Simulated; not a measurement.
# Al3Ga2P5: a closer look at a trial structure

This session takes a relaxed cell of Al3Ga2P5 and sets out to get the carriers' masses and repeat the electronic structure at other levels of theory.

Program: an electronic-structure code. Level of theory: DFT PBE, scalar-relativistic, plane waves, PAW, unless a step names another level. These are calculated values, not measurements.

1 further run of the same task is left out (it didn't finish). Runs told in other sessions of the task aren't counted.

**1. The system as given**

The structure is tetragonal, space group I-4m2 (No. 119). Conventional cell: a = 3.894 Å, b = 3.894 Å, c = 27.532 Å, α = 90.00°, β = 90.00°, γ = 90.00°. Around Al (site symmetry 2mm) lie 4 P at 2.38 Å. Al (site symmetry -4m2) has 4 P at 2.38 Å in its first shell of neighbours. Ga (site symmetry 2mm) is surrounded by 4 P at 2.38 to 2.39 Å. P (site symmetry 2mm) is surrounded by 4 Al at 2.38 Å. P (site symmetry 2mm) is surrounded by 2 Al at 2.38 Å and 2 Ga at 2.39 Å. P (site symmetry -4m2) is surrounded by 4 Ga at 2.38 Å.

Coordinates:

```xyz
10
Lattice="-1.9471 1.9471 13.7661 1.9471 -1.9471 13.7661 1.9471 1.9471 -13.7661" Properties=species:S:1:pos:R:3 pbc="T T T"
Al    0.0000    0.0000   24.7787
Al    0.0000    0.0000   13.7661
Al    0.0000    0.0000    2.7535
Ga    0.0000    0.0000   19.2730
Ga    0.0000    0.0000    8.2593
P     1.9471    0.0000   12.3890
P     1.9471    0.0000    1.3771
P     0.0000    1.9471    4.1244
P     1.9471    0.0000    6.8831
P     0.0000    1.9471    9.6417
```

The cell was relaxed beforehand at this level, from a generated guess; it needn't be the stable form of this composition. At a tolerance of 0.02 Å it has space group I-4m2 (No. 119); it has 20.88 Å³/atom, an uncorrected energy of -0.55 eV/atom over the elements and, on its mesh, gap 1.60 eV.

**2. Seeking the band edges over the whole zone**

Input file input.yaml:

```yaml
crystal:
  lattice:
    - [-1.9470742915, 1.9470742915, 13.7661303498]
    - [1.9470742915, -1.9470742915, 13.7661303498]
    - [1.9470742915, 1.9470742915, -13.7661303498]
  atoms:
    - { symbol: Al, position: [0.8999888321, 0.8999888321, 0.0] }
    - { symbol: Al, position: [0.5, 0.5, 0.0] }
    - { symbol: Al, position: [0.1000111679, 0.1000111679, 0.0] }
    - { symbol: Ga, position: [0.7000139021, 0.7000139021, 0.0] }
    - { symbol: Ga, position: [0.2999860979, 0.2999860979, 0.0] }
    - { symbol: P, position: [0.4499806213, 0.9499806213, 0.5] }
    - { symbol: P, position: [0.0500193787, 0.5500193787, 0.5] }
    - { symbol: P, position: [0.6498031207, 0.1498031207, 0.5] }
    - { symbol: P, position: [0.25, 0.75, 0.5] }
    - { symbol: P, position: [0.8501968793, 0.3501968793, 0.5] }
basis:
  ecutwfc: 420
kpoints:
  mp_grid: { grid: [10, 10, 10] }
  band_path: { path: [VBM, CBM], npoints: 2 }
hamiltonian:
  xc: pbe
scf:
  occupations: { method: gaussian, width: 0.02 }
output:
  forces: false
  stress: false
  eigenvalues: true
checkpoint:
  read: start.run
  write: ck
  compress: false
  write_wavefunctions: false
  write_every: 100000
```

On the command line:

```sh
> dft run input.yaml --threads 4 --pin off --max-ram 8192MiB --backend cpu --events-out ev --progress --plain --runs-dir out
```

Standard output, shortened:

```text
Warning: checkpoint.read: basis.xc_grid differs: saved 2, current 1 (points along each axis for each point of the dense box; where the key is left out runs that use forces, runs that use the stress, dielectric runs by a finite field, finite-displacement phonons, runs of [...]
Warning: RAYON_NUM_THREADS=4 ignored (pool sized by the plan → 4); use --threads N
[...]
Pseudopotentials: kind: paw
Pseudopotential: Al, paw, valence charge 3, recommended cutoff 420 eV (normal), Al.paw
Pseudopotential: Ga, paw, valence charge 13, recommended cutoff 420 eV (normal), Ga.paw
Pseudopotential: P, paw, valence charge 5, recommended cutoff 420 eV (normal), P.paw
Functional definition: PBE
[...]
Crystal: 10 atoms, lattice volume = 208.755 Å³
Basis set: ecut = 420 eV, 4139 PW (Γ), FFT grids on a1+a3, a2+a3, a3
[...]
NSCF: frozen V_eff on 5 k-points
NSCF: frozen V_eff on 9 k-points
NSCF: frozen V_eff on 9 k-points
NSCF: frozen V_eff on 6 k-points
NSCF: frozen V_eff on 3 k-points
NSCF: frozen V_eff on 5 k-points
NSCF: frozen V_eff on 6 k-points
NSCF: frozen V_eff on 5 k-points
NSCF: frozen V_eff on 6 k-points
NSCF: frozen V_eff on 7 k-points
NSCF: frozen V_eff on 3 k-points
NSCF: frozen V_eff on 6 k-points
NSCF: frozen V_eff on 6 k-points
NSCF: frozen V_eff on 6 k-points
NSCF: frozen V_eff on 6 k-points
NSCF: frozen V_eff on 7 k-points
NSCF: frozen V_eff on 3 k-points
NSCF: frozen V_eff on 5 k-points
NSCF: frozen V_eff on 6 k-points
NSCF: frozen V_eff on 3 k-points
NSCF: frozen V_eff on 5 k-points
NSCF: frozen V_eff on 4 k-points
NSCF: frozen V_eff on 5 k-points
NSCF: frozen V_eff on 4 k-points
NSCF: frozen V_eff on 2 k-points
NSCF: frozen V_eff on 3 k-points
SCF converged after 3 iterations
Free energy (F): -12962.439155 eV
[...]
E sigma→0 (E₀):  -12962.439155 eV
Fermi energy:    6.379126 eV
[...]
--- Band table (eV; the first three rows and the last of 102) ---
[...]
```

Run time: 56 s. Hardware: 4 threads of Intel Xeon Platinum 8375C at 2.90GHz (Ice Lake), shared host; peak memory 0.94 GiB.

start.run is the saved state of the run that this one goes on from.

**3. Eigenvalues a small step from each edge**

input.yaml: that of step 2 with these lines changed.

```diff
@@ -20,3 +20,2 @@
   mp_grid: { grid: [10, 10, 10] }
-  band_path: { path: [VBM, CBM], npoints: 2 }
 hamiltonian:
@@ -29,2 +28,35 @@
   eigenvalues: true
+  eigenstates:
+    kpoints:
+      - [0.0, 0.0, 0.0]
+      - [-0.00619773, 0.00619773, 0.00619773]
+      - [0.00619773, -0.00619773, -0.00619773]
+      - [0.00619773, -0.00619773, 0.00619773]
+      - [-0.00619773, 0.00619773, -0.00619773]
+      - [0.043818954, 0.043818954, -0.043818954]
+      - [-0.043818954, -0.043818954, 0.043818954]
+      - [0.0, 0.0, 0.008764914]
+      - [0.0, 0.0, -0.008764914]
+      - [0.026602223, 0.035367136, -0.026602223]
+      - [-0.026602223, -0.035367136, 0.026602223]
+      - [0.035367136, 0.026602223, -0.026602223]
+      - [-0.035367136, -0.026602223, 0.026602223]
+      - [0.025298885, 0.025298885, -0.018142363]
+      - [-0.025298885, -0.025298885, 0.018142363]
+      - [0.5, 0.5, 0.5]
+      - [0.49380227, 0.50619773, 0.50619773]
+      - [0.50619773, 0.49380227, 0.49380227]
+      - [0.50619773, 0.49380227, 0.50619773]
+      - [0.49380227, 0.50619773, 0.49380227]
+      - [0.543818954, 0.543818954, 0.456181046]
+      - [0.456181046, 0.456181046, 0.543818954]
+      - [0.5, 0.5, 0.508764914]
+      - [0.5, 0.5, 0.491235086]
+      - [0.526602223, 0.535367136, 0.473397777]
+      - [0.473397777, 0.464632864, 0.526602223]
+      - [0.535367136, 0.526602223, 0.473397777]
+      - [0.464632864, 0.473397777, 0.526602223]
+      - [0.525298885, 0.525298885, 0.481857637]
+      - [0.474701115, 0.474701115, 0.518142363]
+    e_range: [-3.101159, 3.101159]
 checkpoint:
```

On the command line:

```sh
> dft run input.yaml --threads 4 --pin off --max-ram 8192MiB --backend cpu --events-out ev --progress --plain --runs-dir out
```

Standard output, shortened:

```text
[...]
NSCF: frozen V_eff on 30 k-points
SCF converged after 3 iterations
Free energy (F): -12962.439155 eV
[...]
E sigma→0 (E₀):  -12962.439155 eV
Fermi energy:    6.379126 eV
[...]
--- Band table (eV; the first three rows and the last of 102) ---
[...]
```

Run time: 28 s. Hardware: 4 threads of Intel Xeon Platinum 8375C at 2.90GHz (Ice Lake), shared host; peak memory 0.94 GiB.

The search puts the valence top at k = (0.000, 0.000, 0.000) and the conduction bottom at (0.500, 0.500, 0.500), 1.60 eV apart.

Curvature masses (electron masses; step 0.02 1/Å; n/a where the band is flat or the point is no extremum):

```
 carrier  band     x     y     z  [110]  [101]  [011]  [111]
    hole    30  4.23  4.23  0.52   0.47   0.93   0.93   0.49
    hole    29  0.12  0.12  0.52   0.16   0.25   0.25   0.26
    hole    28  0.49  0.49  0.16   0.50   0.19   0.19   0.23
electron    31  0.26  0.26  3.08   0.26   0.47   0.47   0.37
```

Spin-orbit coupling is left out. With atoms this heavy it can split or remix the bands at the edges, so these masses can change.

(Part 1 of 3 ends here.)
